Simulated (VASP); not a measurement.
# Rh: self-consistent run

Rh, I4/mmm (no. 139), 1 atom in the cell. OptB88-vdW; PAW potentials Rh_pv (PBE set).

What the run is for: stress.

## Input

INCAR:
```
GGA = BO ; LUSE_VDW = T
AGGAC = 0.0 ; PARAM1 = 0.1833333333
PARAM2 = 0.22 ; ISMEAR = 2
SIGMA = 0.05 ; LWAVE = F
LCHARG = F ; ISIF = 2
PREC = Accurate ; LASPH = T
LREAL = F ; ALGO = Normal
EDIFF = 1E-8 ; NELM = 120
GGA_COMPAT = F ; ENCUT = 610
NBANDS = 26
```

KPOINTS:
```
Automatic mesh
0
Gamma
  28 28 28
  0 0 0
```

POSCAR:
```
Rh
1.0
    0.0000000000      1.8978500000      1.9168285000
    1.8978500000      0.0000000000      1.9168285000
    1.8978500000      1.8978500000      0.0000000000
Rh
1
Direct
    0.0000000000      0.0000000000      0.0000000000
```

Commands:
```
cat potpaw_PBE.64/Rh_pv/POTCAR > POTCAR
mpirun -np 1 vasp_std > vasp.out
```

## Result

- Pressure (GPa): 4.57
- Gap on the mesh (eV): 0.000
- Fermi level (eV): 11.704

VASP 6.6.1 took 478 s on 1 core (Intel Xeon Platinum 8259CL @ 2.50GHz (Skylake/Cascade Lake)), a shared host.
